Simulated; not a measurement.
An input:

```yaml
crystal:
  lattice:
    - [3.0668510022, 0.0, 0.0]
    - [0.0, 3.0668510022, 0.0]
    - [0.0, 0.0, 3.0668510022]
  atoms:
    - { symbol: Cd, position: [0.0, 0.0, 0.0] }
hamiltonian:
  xc: rpbe
  pseudopotentials:
    kind: paw
    paw:
      Cd: "pseudopotentials/Cd.paw"
basis:
  ecutwfc: 420
  fft_grid_basis: typed
kpoints:
  mp_grid: { grid: [17, 17, 17], shift: [0, 0, 0] }
magnetization:
  spin_polarized: false
scf:
  occupations: { method: fermi_dirac, width: 0.1 }
```

Terminal output

```
Engine: dft, aarch64-unknown-linux-gnu
Pseudopotentials: kind: paw
Pseudopotential: Cd, paw, valence charge 20, recommended cutoff 420 eV (normal) 
Functional definition: RPBE
  parameter kappa = 0.804
  parameter beta = 0.06672455060314922
  exchange = rpbe_x(kappa = kappa, mu = beta*pi^2/3)
  correlation = pbe_c(beta = beta)
Crystal: 1 atoms, lattice volume = 28.845 Å³
Basis set: ecut = 420 eV, 587 PW (Γ)
Bands: 14, of which v1, the nominal top of the filled ones, is band 10 counted from 1 (9 counted from 0)
Symmetry: 48 space group operations
Space group: Pm-3m (ITA 221), of the structure as read, at distance tolerance 3.1e-5 Å
k-points: 165 of 4913
Non-local potential: Cd, projectors of the file, l = 0: 3, l = 1: 2, l = 2: 2, l = 3: 1
PAW form: soft (Blöchl's): semilocal exchange-correlation on the pseudo side does not see the compensation charge
PAW frozen core: Cd, regenerated for the run's functional, and the local potential with it (the file was generated under x = pbe(κ = 0.804, μ = 0.2195149727645171), c = pbe(β = 0.06672455060314922))
PAW one-centre angular grid: Cd, 590 points (default); XC on 64 Gauss nodes
Initial density: superposition of atomic densities (neutral atoms: chi_scale 0, normalization atom), corrected by the library's trained network
Initial wavefunctions: pseudopotential atomic-orbital guess
Functional: x = rpbe, c = pbe(β = 0.06672455060314922)
SCF iter   1: F=—  HF=-8262.598051 eV  |F-HF|=—  |Δ(HF+E_count)|=         —  Δρ=3.68e-3  dr2=3.12e-3  ethr=1.77e-3  ⟨swp⟩=5.5  Hψ=11856  notcnv=0
SCF iter   2: F=—  HF=-8262.597378 eV  |F-HF|=—  |Δ(HF+E_count)|=   6.73e-4  Δρ=1.22e-3  dr2=3.32e-4  ethr=1.56e-5  ⟨swp⟩=2.3  Hψ=4942  notcnv=0
SCF iter   3: F=—  HF=-8262.597356 eV  |F-HF|=—  |Δ(HF+E_count)|=   2.19e-5  Δρ=3.38e-4  dr2=1.08e-5  ethr=1.66e-6  ⟨swp⟩=2.0  Hψ=3269  notcnv=0
SCF iter   4: F=—  HF=-8262.597375 eV  |F-HF|=—  |Δ(HF+E_count)|=   1.96e-5  Δρ=3.95e-5  dr2=3.37e-7  ethr=5.41e-8  ⟨swp⟩=2.1  Hψ=3832  notcnv=0
iter 5 did not close the SCF: its close was put off for the readings that it lacked (scf_convergence_deferred on its scf_iter line)
SCF iter   5: F=-8262.597376 eV  HF=-8262.597376 eV  |F-HF|=9.39e-10  |Δ(HF+E_count)|=   4.17e-7  Δρ=2.82e-6  dr2=2.69e-9  ethr=1.69e-9  ⟨swp⟩=2.0  Hψ=3312  notcnv=0
SCF iter   6: F=-8262.597376 eV  HF=-8262.597376 eV  |F-HF|=4.18e-11  |Δ(HF+E_count)|=   2.29e-9  Δρ=6.92e-7  dr2=9.96e-11  ethr=1.35e-11  ⟨swp⟩=1.0  Hψ=6332  notcnv=0
SCF 1 converged in 6 iterations: F = -8262.597376 eV  dr2 = 9.96e-11
SCF converged after 6 iterations
Free energy (F): -8262.597376 eV
Harris-Foulkes:  -8262.597376 eV  (|F-HF|=4.18e-11)
Internal energy: -8262.583580 eV  (E = F + TS)
E sigma→0 (E₀):  -8262.590478 eV
Entropy (-TS):   -0.013796 eV (-13.796 meV/atom)
Fermi energy:    10.002963 eV
--- Per-component energies (eV) ---
  E_band       = -479.665649
  E_kinetic    = 504.344513
  E_local      = -3476.992485  (includes V_loc(G=0)·N_el)
  E_nonlocal   = 30.849367
  E_hartree    = 1611.001998
  E_xc         = -176.718451
  E_vxc        = -221.055704  (∫ρ·V_xc dr)
  E_paw        = -4090.589695  (= ΣΔE_a)
  E_vpaw       = -538.814606  (= ΣTr[D̂ρ^β])
  E_aug_tail   = 0.000013  (compensation charges beyond the density's cutoff)
  E_ewald      = -2664.366661
  E_core_change = -0.112180  (= ΣΔE_core)
  E_smearing   = -0.013796  (= −TS)
  E_closure    = 0.000000  (closes the sum)
  Σ components = -8262.597376   (vs F -8262.597376, Δ=0.00e0)
```

The run behind this took 1.6 s on 2 threads (processor not recorded). The program was a development build.
